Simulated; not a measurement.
**CrSe₂ (CdI2-type structure)**

Computed with an electronic-structure code (plane waves, PAW, 420 eV cutoff): PBEsol, scalar-relativistic, collinear spin, 10×10×6 k-mesh, Gaussian smearing of 0.05 eV. The datasets are the program's generated set soft_2.

```
CELL_PARAMETERS angstrom
3.44538 0.00000 0.00000
-1.72269 2.98379 0.00000
0.00000 0.00000 5.56646
ATOMIC_POSITIONS crystal
Cr 0.00000 0.00000 0.00000
Se 0.33333 0.66667 0.25847
Se 0.66667 0.33333 0.74153
```

The cell came from substitution into a structure type; whether the compound takes it is for experiment to say.

Magnetic state: ferromagnetic, site spin moments Cr 2.30; Se -0.14 μB.

Path: Γ–M–K–Γ–A–L–H–A | L–M | H–K, with Γ = (0.000, 0.000, 0.000), M = (0.500, 0.000, 0.000), K = (0.333, 0.333, 0.000), A = (0.000, 0.000, 0.500), L = (0.500, 0.000, 0.500), H = (0.333, 0.333, 0.500) in reciprocal vectors of the calculation's cell.

**Question.** Is it a metal or an insulator, and if it has a gap, where are the band edges on this path?

**Answer.** A metal: bands cross the Fermi level.

Bands as a text map, energy in eV from the Fermi level (dashes), each leg drawn with the same width, + spin up, o spin down, # both:
```
  5.57 |#          ++oo      ##+          #o#+            oo  o+        +oo
  5.14 |             +++                   +              ++##+          ++
  4.71 |                                                                   
  4.29 |                                                                   
  3.86 |     oooo        oo     oooooo    oooooooo o    oooooo oooo        
  3.43 |oooooo   o      o  ooooo     ooo o       oooo  oo    ooo   ooo     
  3.00 |   +++###oooo  o  #o   +++++++ooooo######+  oooo++##o   ###   ooo  
  2.57 |+++++    +  ooooo# ++++      +#+  +      ++++ o#+   ++++   +++   oo
  2.14 |    o###oo#ooooo#o#          o+o#########  ###+ o ###oo####   +oooo
  1.71 |  oooooo#####oo# + oo  oooooo o#+ oooo   ooooo## oooooooooooooo##oo
  1.29 |oo        oo++++#oooooo      oo        oo   ooooo                ++
  0.86 |##ooooo oo       +++#####oooo++oo    oo       +++o                 
  0.43 | ##+   o       ++  o+ oo#####++++oooo         +++#ooooooooo        
  0.00 |-o+#+++--++++++---++o--o-++++o---++----------+--o+-------------++++
 -0.43 |  o+ ++++++++  +++oo    o    #o   +++++++++++   # +++++++++++++    
 -0.86 |+++o#+  +++++++++#++++++      +######++++++++++#  ##++++   ++++++++
 -1.29 |++#+oo++         +#o+++++#++++oooo++o#oo     ##o+++#####+++        
 -1.71 |  +++####       o  +     +o  o#++++ +###oooo# o+o   ++o ###ooo     
 -2.14 |ooooo#ooooooo  #+o##oooooo#oo##ooo    + ++++ o###o    +oooo++ oo   
 -2.57 | oo+  +o#######oo#o o      +#  + oooooo+++  +#+  #ooooo+ooo  +++###
 -3.00 |++++#++#######+##++#+++++++++#++++++++#o    #+++#+++++#####   ##+++
 -3.43 |  +o+ o++++#   ++ o+        o#oo      ++####+ oo#o     ++++###     
 -3.86 |   +o#####oo#o ###+        o++++o       +o +  +#++       ##        
 -4.29 |    +#    +++#####        o+   #+        +#  #o        ##  ##o oo##
 -4.71 |    #o       ooo#+       o+     ##      ooooo#+      o#    o#####oo
 -5.14 |   o +o    o#+++  #     o+       ########++#+     ###+     +    +++
 -5.57 |  #+  +o###+       #o  o+         #ooo#+          ooooooooo        
 -6.00 |##     +            +##+           +++            +++++++++        
        Γ      M      K      Γ      A      L      H      AL       MH      K
```

The run wasn't fully tested for a lower electronic state. Site moments are of spin, integrated over atomic spheres. The structure is layered, and this functional has no dispersion term, so the layers' spacing is poorly fixed, often too long, and so is what hangs on it. No antiparallel order was tried.

Run time: the run behind this (3 atoms in its input, 2 SCF iterations) took 23 s (wall time) on 4 threads (processor not recorded). Launch command: `dft run input.yaml --threads 4 --pin off --max-ram 4096MiB --backend cpu --events-out ev --progress --plain --runs-dir out`. The program was a development build.
